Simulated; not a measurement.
CrF2:

```
CELL_PARAMETERS angstrom
3.03648 0.00000 0.00000
-1.51824 2.62967 0.00000
0.00000 0.00000 9.79695
ATOMIC_POSITIONS crystal
Cr 0.00000 0.00000 0.00000
Cr 0.00000 0.00000 0.50000
F 0.33333 0.66667 0.12600
F 0.33333 0.66667 0.62600
F 0.66667 0.33333 0.37400
F 0.66667 0.33333 0.87400
```

Measurements of this composition are mostly on another form, of space group No. 14.

The cell isn't the ideal one: another cell of the same crystal, with 6 atoms.

Base run:

```yaml
Program: an electronic-structure code
Functional: PBEsol
Potentials_or_basis: built-in PAW
Cutoff: "420 eV (not typed: the program's choice for these potentials)"
k_mesh: 8 × 8 × 2
Occupations: fermi-dirac, width 0.05 eV
Spin: collinear spin, ferromagnetic start
Starting_moments: "[3.0, 3.0, 0.0, 0.0, 0.0, 0.0] μB"
```

Its results: band gap on the k mesh none (metal or under the smearing width); pressure -3.2 GPa; largest force 1.306 eV/Å.

Problem. The run is repeated on the same cell with these changes: spin from collinear spin, ferromagnetic start to no spin polarisation. What comes out?

Solution. Band gap on the k mesh none (metal or under the smearing width); pressure -20.2 GPa; largest force 1.271 eV/Å.

Caveats: semilocal functionals often make such compounds metallic where correlation or magnetic order opens a gap, which also shifts bond lengths; the PAW data sets come from PBE, with cores solved anew for the run's functional, which leaves a small shift of forces and pressure; forces of over 1 eV/Å show positions far from the minimum, so gaps and moduli don't describe the material at rest.

Of two timed runs behind this (PBEsol single point; inputs of 6 atoms), the shorter needed 2.3 s of wall time and the longer 6.7 s, on 2 threads of Arm Neoverse V1. Launch command: `dft run input.yaml --threads 2 --pin off --max-ram 5632MiB --backend cpu --events-out ev --progress --plain --runs-dir out`. The hosts were shared, and the program was a development build.
